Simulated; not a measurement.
A crystal relaxed with r2SCAN has space group I-42d (No. 122) and a = 5.583 Å, c = 10.812 Å.

```
atom  site       x       y       z
   N    4a  0.0000  0.5000  0.2500
  Xx    8d  0.3157  0.7500  0.6250
  As    4b  0.5000  0.0000  0.2500
```

With r2SCAN the valence top lies at S₀–Γ (0.90 of the way from S₀) and the conduction bottom at Γ, 0.01 eV higher; the smallest vertical gap, at S₀–Γ (0.90 of the way from S₀), is 0.17 eV. (With 0.02 eV of smearing so small a gap leaves both edges partly filled, and it could close between the points sampled.) HSE06 gives a direct gap of 0.02 eV at Γ. (With 0.02 eV of smearing so small a gap leaves both edges partly filled, and it could close between the points sampled.) With PBE the valence top lies at S₀–Γ (0.90 of the way from S₀) and the conduction bottom at Γ, 0.01 eV higher; the smallest vertical gap, at S₀–Γ (0.90 of the way from S₀), is 0.03 eV. (With 0.02 eV of smearing so small a gap leaves both edges partly filled, and it could close between the points sampled.) Meshes: r2SCAN 6×6×6, HSE06 4×4×4, PBE 6×6×6.

**Question.** Which element is Xx?
A. Al
B. B
C. In
D. Ga

**Answer.** C. Xx is In: In2AsN, ordered on the zincblende lattice (I-42d) with 8 atoms a cell. N is surrounded by 4 In at 2.20 Å; In is surrounded by 2 N at 2.20 Å and 2 As at 2.62 Å; As is surrounded by 4 In at 2.62 Å.

(Calculated; spin-unpolarised; the phase may be known or hypothetical.)

Spin-orbit coupling is left out, which matters wherever the heavy atoms make up the band edges.

Where an edge lies off the special points, it is a point of the mesh or the k point where a search put PBE's edge or least direct gap, reused for the other functionals, whose own edges may lie a little apart; PBE's own value is read along its path and can be a few hundredths of an eV high.

The meshes of the hybrids are coarse, so their gaps aren't converged to the digits shown.

Wall-clock times with 8 atoms in the input: r2SCAN single point, 24 s on 2 threads; PBE band structure, 25 s on 2 threads; r2SCAN relaxation, 86 s on 2 threads; PBE relaxation, 86 s on 2 threads; HSE06 single point, 91 s on one NVIDIA H100 GPU, with 2 threads. They ran on 2 threads of AMD EPYC 7R13 (Zen 3), plus one NVIDIA H100 GPU for one of the runs. This isn't a like-for-like benchmark. The hosts were shared, so the times are rough. The program was a development build.
